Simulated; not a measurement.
## ZrS (rocksalt structure)

Level of theory: DFT, PBE with spin–orbit coupling, two-component spinors; plane waves to 420 eV with PAW datasets, 12×12×12 k-mesh, Gaussian smearing of 0.05 eV; PAW files: the program's generated set soft_2.

```xyz
2
Lattice="0.0000 2.6141 2.6141 2.6141 0.0000 2.6141 2.6141 2.6141 0.0000" Properties=species:S:1:pos:R:3 pbc="T T T"
Zr    2.6141    2.6141    2.6141
S     0.0000    0.0000    0.0000
```

The compound is reported in the structure type of the start.

The cell is relaxed to zero pressure at this level.

The cell has space group Fm-3m (read at 0.01 Å). In it the stress is -0.09, -0.09, -0.09, 0.00, 0.00, 0.00 GPa and the largest force component 0.000 eV/Å. Each change below starts from this cell, without further relaxation. Stress is in GPa, positive in compression, in the order xx, yy, zz, yz, xz, xy; energies are counted from the cell above and are free energies with the smearing's entropy, which match forces and stress in a metal.

**Question.** What happens when atom 1 (Zr) is moved by 0.08 Å along y?

**Answer.** The energy changes by 15.2 meV per cell, and the force on it along the shift is -0.387 eV/Å (−F/u = 4.84 eV/Å²). Stress: -0.11, 1.14, -0.11, 0.00, 0.00, 0.00.
```tsv
atom	Fx (eV/Å)	Fy	Fz
Zr1	0.000	-0.387	0.000
S2	0.000	0.387	0.000
```
In a harmonic crystal the energy would rise by −½F·u = ½ × 4.84 × 0.08² eV = 15.5 meV, which matches.

**Question.** A single strain component, atoms carried along, gave the stress -1.51, -7.41, -1.51, 0.00, 0.00, 0.00. Which component, and about how large?

**Answer.** An engineering strain of 3 % in yy; the energy changes by 26.6 meV per cell.

The rocksalt cell resists both distortions. Displacing Zr against S is a zone-centre optical motion, and the restoring force shows that the Zr site is a local minimum for it; cubic symmetry extends the harmonic result to every direction. The shift also produces a compressive stress of 1.14 GPa along y, while the transverse components barely change. This is the mark of bond anharmonicity: repulsion in the shortened Zr–S contact outweighs the weakened push from the lengthened one.

Under axial strain the stress along y is far larger than the transverse stress, so the lattice is stiff along the cube axes and only weakly coupled sideways. The likely reason is the straight Zr–S–Zr chains, where S 3p and Zr 4d orbitals overlap head-on in σ bonds, added to ionic attraction and short-range repulsion. The same inequality implies resistance to a small tetragonal distortion at fixed volume. Shear of the cube angles and phonons away from the zone centre remain untested, so full dynamical stability doesn't follow.

Cost: 3 timed runs behind this (inputs of 2 atoms) took 10 to 26 s of wall time each, on 4 threads of Arm Neoverse V2. Launch command: `dft run input.yaml --threads 4 --pin off --max-ram 7168MiB --backend cpu --events-out ev --progress --plain --runs-dir out`. The hosts were shared, and the program was a development build.
